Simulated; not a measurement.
Method: DFT PBE, scalar-relativistic, plane waves, PAW. Each cell gets a short relaxation within its symmetry: 420 eV, a coarse mesh through Γ, smearing of 0.2 eV, at most 16 steps to 0.08 eV/Å and 0.8 GPa. No spin polarisation. Energies are free energies per atom, good to about 0.1 eV/atom between metallic cells, end volumes are rough, and groups of ends are read at 0.1 Å.

Two unrelaxed guesses for Si3B:

Cell 1.

```yaml
crystal:
  lattice:
    - [6.06450, 0.00000, 0.00000]
    - [0.00000, 4.40361, 2.66145]
    - [0.00000, -4.40361, 2.66145]
  atoms:
    - { symbol: Si, position: [0.25000, 0.40067, 0.84827] }
    - { symbol: Si, position: [0.75000, 0.84827, 0.40067] }
    - { symbol: Si, position: [0.75000, 0.55016, 0.80768] }
    - { symbol: Si, position: [0.25000, 0.80768, 0.55016] }
    - { symbol: Si, position: [0.00000, 0.09183, 0.09183] }
    - { symbol: Si, position: [0.50000, 0.09183, 0.09183] }
    - { symbol: B, position: [0.75000, 0.88379, 0.09379] }
    - { symbol: B, position: [0.25000, 0.09379, 0.88379] }
```

Cell 2.

```yaml
crystal:
  lattice:
    - [3.56000, 0.00000, 0.00000]
    - [0.00000, 3.56000, 0.00000]
    - [0.00000, 0.00000, 5.04000]
  atoms:
    - { symbol: Si, position: [0.50000, 0.00000, 0.75000] }
    - { symbol: Si, position: [0.50000, 0.50000, 0.50000] }
    - { symbol: Si, position: [0.00000, 0.50000, 0.25000] }
    - { symbol: B, position: [0.00000, 0.00000, 0.00000] }
```

Task: Does the order of the two change on relaxation?

Result: As given, cell 2 is lower by 1.08 eV/atom. Relaxed, cell 2 is lower by 0.30 eV/atom, so the order holds. Cell 1 goes from Ama2 at 17.8 Å³/atom to Ama2 at 15.9 Å³/atom and gains 1.08 eV/atom. Cell 2 goes from P-4m2 at 16.0 Å³/atom to P-4m2 at 16.1 Å³/atom and gains 0.30 eV/atom. The closest pair in cell 1 goes from Si–B at 1.66 Å to Si–B at 1.98 Å. The closest pair in cell 2 goes from Si–B and Si–Si at 2.18 Å to Si–B at 2.02 Å. At the end: counting Si atoms around B (those within 1.25 times the shortest such distance or 1.15 times the sum of covalent radii), cell 1 and cell 2 both have B 4. Cell 1 holds Si–Si chains (shortest 2.33 Å); cell 2 holds Si–Si nets (shortest 2.38 Å).

Cost: of two of the runs behind this (PBE cell relaxation; inputs of 4 to 8 atoms), the shorter took 18 s of wall time and the longer 58 s, on one thread of Arm Neoverse V2. Launch command: `dft run input.yaml --threads 1 --pin off --max-ram 2560MiB --backend cpu --events-out ev --progress --plain --runs-dir out`. The hosts were shared, and the program was a development build.
